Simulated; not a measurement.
This is a single-point calculation with a PAW code on MoS2 as a 2H monolayer; the level of theory is r2SCAN0. Cell and atoms come from a relaxation with r2SCAN.

input.yaml:
```yaml
crystal:
  lattice:
    - [3.1838772673, 0.0, 0.0]
    - [-1.5919386337, 2.757318596, 0.0]
    - [0.0, 0.0, 30.5725179208]
  atoms:
    - { symbol: Mo, position: [0.3333333333, 0.6666666667, 0.2943820337] }
    - { symbol: S, position: [0.6666666667, 0.3333333333, 0.3451609902] }
    - { symbol: S, position: [0.6666666667, 0.3333333333, 0.2436030772] }
  periodic: [true, true, false]
kpoints:
  mp_grid: { grid: [6, 6, 1] }
  band_path:
    path: [[0.0, 0.0, 0.0], [0.5, 0.0, 0.0], [0.3333333333, 0.3333333333, 0.0]]
    npoints: 1
hamiltonian:
  xc: r2scan0
scf:
  occupations: { method: fixed }
  n_extra_bands: 4
output:
  forces: true
  stress: true
  eigenvalues: true
  write_density: true
  write_potential: true
  elf: true
  volumetric_format: npy
```

Run as `dft run input.yaml --threads 4 --pin off --max-ram 7372MiB --backend cpu --events-out ev --progress --plain --runs-dir out`.

Question: What wall time did it need on 4 threads of Arm Neoverse V2, with other jobs on the host, and what peak of host memory did it reach?

Answer: About 85 s, with a peak of 4.4 GiB.

What the program printed (shortened):
```
scf.n_extra_bands = 4 over 13 filled bands (N_el = 26.0): the run solves 17 bands
Functional definition: r2SCAN0
Crystal: 3 atoms, lattice volume = 268.395 Å³
Basis set: ecut = 500 eV, 6765 PW (Γ)
Symmetry: 12 space group operations
Space group: P-6m2 (ITA 187)
k-points: 7 of 36 (time reversal used)
hybrid outer 1: dexx = +1.053e-2 eV, tail = 1.69e-5 eV
hybrid outer 2: dexx = +4.600e-7 eV, tail = 1.19e-8 eV, Δε = 2.20e-3 eV, ΔF = 1.91e-3 eV/Å
WARN: The output density's exchange-correlation potential varies sharply where the density is thin. Do not read a vacuum level from v_tot or v_xc, or from such a field of the output density. […]
Free energy (F): -6780.412192 eV
Fermi energy:    -6.891184 eV
--- Forces (eV/Å), atoms counted from 1 ---
  atom   1  Mo      0.00000      0.00000      0.00000
  atom   2  S       0.00000      0.00000    -0.42000
  atom   3  S       0.00000      0.00000      0.42000
--- 2D stress c σ (N/m, compression-positive) ---
       -2.700721       0.000000       0.000000
        0.000000      -2.700721       0.000000
        0.000000       0.000000       0.000000
  P = ½ c Tr σ = -2.7007 N/m
```

The file bands.tsv (bands near the Fermi energy, numbered from 0, rounded):
```tsv
# k_distance	band_8	band_9	band_10	band_11	band_12	band_13	band_14	band_15	band_16
# fermi_ev = -6.891184
# [0, 0, 0] at k_distance = 0.000000
# [0.5, 0, 0] at k_distance = 1.139365
# [0.3333333333, 0.3333333333, 0] at k_distance = 1.797178
# levels_relative_to = fermi_ev
0.000	-3.221	-2.168	-1.818	-1.818	-0.012	4.343	4.343	4.615	4.615
1.139	-4.851	-3.784	-2.307	-1.301	-0.817	3.697	4.281	5.691	6.179
1.797	-4.733	-4.276	-3.399	-2.644	0.000	2.843	4.765	5.262	6.857
```
In order the rows are Γ, M, K.

Planar averages along the third cell vector, from rho_z.tsv and v_z.tsv (valence density with its augmentation; electrostatic potential energy of an electron):
```tsv
z (Å)	ρ (e/Å³)	v_es (eV)
3.53	0.0000	0.00
4.21	0.0001	0.00
5.03	0.0012	-0.02
5.71	0.0115	-0.19
6.39	0.0997	-1.79
7.20	0.4065	-12.58
7.88	0.5049	-13.15
8.56	0.9099	-19.17
9.38	1.0027	-20.50
10.05	0.5059	-12.83
10.73	0.4134	-13.00
11.55	0.1201	-2.19
12.23	0.0142	-0.24
12.91	0.0015	-0.03
13.72	0.0001	0.00
14.40	0.0000	0.00
```

The r2SCAN0 gap is direct at K: 2.84 eV. With the atoms held, the mean in-plane stress is -2.7 N/m (compression positive). (The program warns that its thresholds are loose for a hybrid's stress.) The largest force is 0.42 eV/Å.

The values are computed, spin-unpolarised, and not measurements.

Spin-orbit coupling is left out.

The meshes of the hybrids are coarse, so their gaps aren't converged to the digits shown.
